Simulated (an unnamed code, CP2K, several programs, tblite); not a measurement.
Energy against volume for CuScO2, ordered on the rocksalt lattice (R-3m) with 4 atoms a cell, at fixed shape and fractional coordinates, computed by several methods (PBE and r2SCAN, where shown, with plane waves in the unnamed code); the cell shown is that of r2SCAN. With free coordinates or axes held, a curve is too stiff, and on another method's shape its minimum isn't the method's own volume. The symmetry is R-3m (No. 166, trigonal); conventional cell a = 3.177 Å, c = 14.775 Å, 10.76 Å³ an atom. Cu is surrounded by 6 O at 2.30 Å; Sc is surrounded by 6 O at 2.13 Å; O is surrounded by 3 Sc at 2.13 Å and 3 Cu at 2.30 Å. All values are calculated for a non-magnetic cell, which may be hypothetical. Energies count from each curve's lowest point; fits are third-order Birch-Murnaghan.

```cif
data_structure
_symmetry_space_group_name_H-M 'R-3m:H'
_symmetry_Int_Tables_number 166
_cell_length_a 3.1769
_cell_length_b 3.1769
_cell_length_c 14.7746
_cell_angle_alpha 90.000
_cell_angle_beta 90.000
_cell_angle_gamma 120.000
_cell_volume 129.14
loop_
_atom_site_label
_atom_site_type_symbol
_atom_site_symmetry_multiplicity
_atom_site_Wyckoff_symbol
_atom_site_fract_x
_atom_site_fract_y
_atom_site_fract_z
_atom_site_occupancy
Cu1 Cu 3 a 0.00000 0.00000 0.00000 1
Sc1 Sc 3 b 0.66667 0.33333 0.83333 1
O1 O 6 c 0.33333 0.66667 0.90606 1
```

Problem. r2SCAN, on the shape of its own relaxed cell, gives
```
V (Å³/atom)  E (meV/atom)
     10.116         24.20
     10.439          5.72
     10.762          0.00
     11.085          5.14
     11.407         19.54
```
What equilibrium volume and bulk modulus follow?

Solution. V₀ = 10.76 Å³ an atom and B₀ = 179 GPa.

PBE/SZV (CP2K), on the shape of the cell shown:
```
V (Å³/atom)  E (meV/atom)
      9.470        178.50
     10.116         57.92
     10.762          4.77
     11.407          0.00
     12.053         31.08
```
V₀ = 11.15 Å³ an atom and B₀ = 171 GPa.

GFN1-xTB (tblite), on the shape of the cell shown, as a cluster of 108 atoms at the zone centre:

| V (Å³/atom) | E (meV/atom) |
| --- | --- |
| 9.470 | 56.91 |
| 10.116 | 12.64 |
| 10.762 | 0.00 |
| 11.407 | 10.71 |
| 12.053 | 38.82 |

This method gives a far smaller gap than DFT in a full basis, or none.
V₀ = 10.76 Å³ an atom and B₀ = 96 GPa.

Problem. PBE/DZVP (CP2K), on the shape of the cell shown, gives

| V (Å³/atom) | E (meV/atom) |
| --- | --- |
| 9.470 | 147.76 |
| 10.116 | 43.34 |
| 10.762 | 0.00 |
| 11.407 | 0.68 |
| 12.053 | 34.07 |

What equilibrium volume and bulk modulus follow?

Solution. V₀ = 11.06 Å³ an atom and B₀ = 162 GPa.

light PBE (260 eV and a coarse mesh), on the shape of the cell shown:
```tsv
V (Å³/atom)	E (meV/atom)
9.901	87.59
10.331	42.16
10.762	0.00
11.192	50.49
11.623	57.33
12.053	86.70
```
The points scatter about the fit by more than 0.3 meV an atom, since at so low a cutoff the number of plane waves jumps with the volume, so no fit is quoted.

Wall time of the runs, where recorded: PBE single point in the unnamed code (6 runs, 4 atoms), 0.67 to 0.9 s each on 2 threads; r2SCAN single point in the unnamed code (5 runs, 4 atoms), 4.9 to 6.2 s each on 2 threads. They ran on Arm Neoverse V1. The times give a sense of scale, and aren't a controlled comparison. The hosts were shared, and the unnamed code was a development build.
